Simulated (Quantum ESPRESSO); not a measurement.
The system is TiAs.

```xyz
2
Lattice="0.0000 2.8816 2.8816 2.8816 0.0000 2.8816 2.8816 2.8816 0.0000" Properties=species:S:1:pos:R:3 pbc="T T T"
Ti    0.0000    0.0000    0.0000
As    4.3224    4.3224    4.3224
```

The cell was built by a generator and needn't be a form met in nature.

Base run:

| Item | Value |
| --- | --- |
| Program | Quantum ESPRESSO 7.5 |
| Functional | PBE |
| Potentials or basis | SSSP 1.3 efficiency PBE |
| Cutoff | 748 eV |
| Density cutoff | 5987 eV |
| k mesh | 8 × 8 × 8 |
| Occupations | fermi-dirac, width 0.05 eV |
| Spin | no spin polarisation |
| Hubbard terms | Ti d U = 3 eV |

Its results: band gap on the k mesh none (metal or under the smearing width); pressure 2.3 GPa.

Q: After a change of settings the same cell gave: band gap on the k mesh none (metal or under the smearing width); pressure 6.2 GPa. Which change was it?
A. hubbard terms from Ti d U = 3 eV to Ti d U = 8 eV
B. potentials or basis from SSSP 1.3 efficiency PBE to PseudoDojo 0.4.1 SR PBE standard; cutoff from 748 eV to 1143 eV; density cutoff from 5987 eV to 4572 eV; hubbard terms from Ti d U = 3 eV to none; hubbard projectors from ortho-atomic to none; valence electrons from 17 to 27
C. hubbard terms from Ti d U = 3 eV to Ti d U = 2 eV
D. hubbard terms from Ti d U = 3 eV to none

A: A.

Caveats: U without spin polarisation on a metal has little footing; the U is typed as a test and isn't derived for this compound.

Not every run made on this cell is shown here.

Wall times with 2 atoms in the input: PBE single point, 23 s on one thread of Arm Neoverse V1; PBE+U single point (7 runs), 33 to 45 s each on one thread of Arm Neoverse V1; PBE band structure, 2 min on one thread of Arm Neoverse V2. The times give a sense of scale, and aren't a controlled comparison. The hosts were shared, so the times are rough.
